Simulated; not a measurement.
Here are 2 structures of AsSI, each relaxed with r2SCAN (a PAW code). Computed values alone, no measurements; non-magnetic cells, some hypothetical.

Janus 1T monolayer:
```xyz
3
Lattice="3.8203 0.0000 0.0000 -1.9101 3.3085 0.0000 0.0000 0.0000 29.6538" Properties=species:S:1:pos:R:3 pbc="T T F"
As    0.0000    0.0000    9.2596
S     0.0000    2.2056   10.4824
I     1.9101    1.1028    7.2580
```
The sheet repeats along a and b alone.

Janus 2H monolayer:
```yaml
crystal:
  lattice:
    - [3.72367, 0.00000, 0.00000]
    - [-1.86183, 3.22479, 0.00000]
    - [0.00000, 0.00000, 30.09009]
  atoms:
    - { symbol: As, position: [0.33333, 0.66667, 0.30772] }
    - { symbol: S, position: [0.66667, 0.33333, 0.35380] }
    - { symbol: I, position: [0.66667, 0.33333, 0.23578] }
```
Periodic in the plane only; c spans the vacuum.

(1) Which is lowest in energy with r2SCAN, and by how much?

(2) Does the order change among the functionals that relaxed these cells?

(3) What gaps does HSE06 give on these cells?

(4) What gaps does PBE give on these cells?

Results:

(1) Among these cells the lowest with r2SCAN is Janus 1T monolayer, 207 meV an atom below the next, Janus 2H monolayer. Other structures, not computed here, could lie lower.

(2) Not for the lowest cell. PBEsol, LDA, PBE agree on the lowest cell. PBEsol: Janus 1T monolayer 0, Janus 2H monolayer 195 meV an atom. LDA: Janus 1T monolayer 0, Janus 2H monolayer 196 meV an atom.

(3) Janus 1T monolayer: 2.20 i (K–Γ (0.64) → Γ); Janus 2H monolayer: 1.01 i (Γ → M) (eV; d direct, i indirect).

(4) Janus 1T monolayer: 1.63 i (K–Γ (0.60) → Γ); Janus 2H monolayer: 0.54 i (Γ → M) (eV; d direct, i indirect).

Spin-orbit coupling is left out, which matters wherever the heavy atoms make up the band edges.

Where an edge lies off the special points, it is a point of the mesh or the k point where a search put PBE's edge or least direct gap, reused for the other functionals, whose own edges may lie a little apart.

The meshes of the hybrids are coarse, so their gaps aren't converged to the digits shown.

For some runs the program warns that the potential is rough where the density is thin, which bears on empty states near the vacuum.

Run times: 16 timed runs behind this (inputs of 3 atoms) took 7.5 s to 2.7 min of wall time each (median 24 s), on 4 threads of Arm Neoverse V1 or Intel Xeon Platinum 8488C (Sapphire Rapids). Among them: PBE band structure (2 runs), 7.5 to 8.5 s each; r2SCAN single point (2 runs), 11 to 14 s each; LDA relaxation (2 runs), 12 to 22 s each; r2SCAN relaxation (2 runs), 33 to 39 s each; PBE relaxation (2 runs), 25 to 51 s each; HSE06 single point (2 runs), 2.2 to 2.6 min each. Each time covers all that its run computed. The hosts were shared, so the times are rough. The program was a development build.
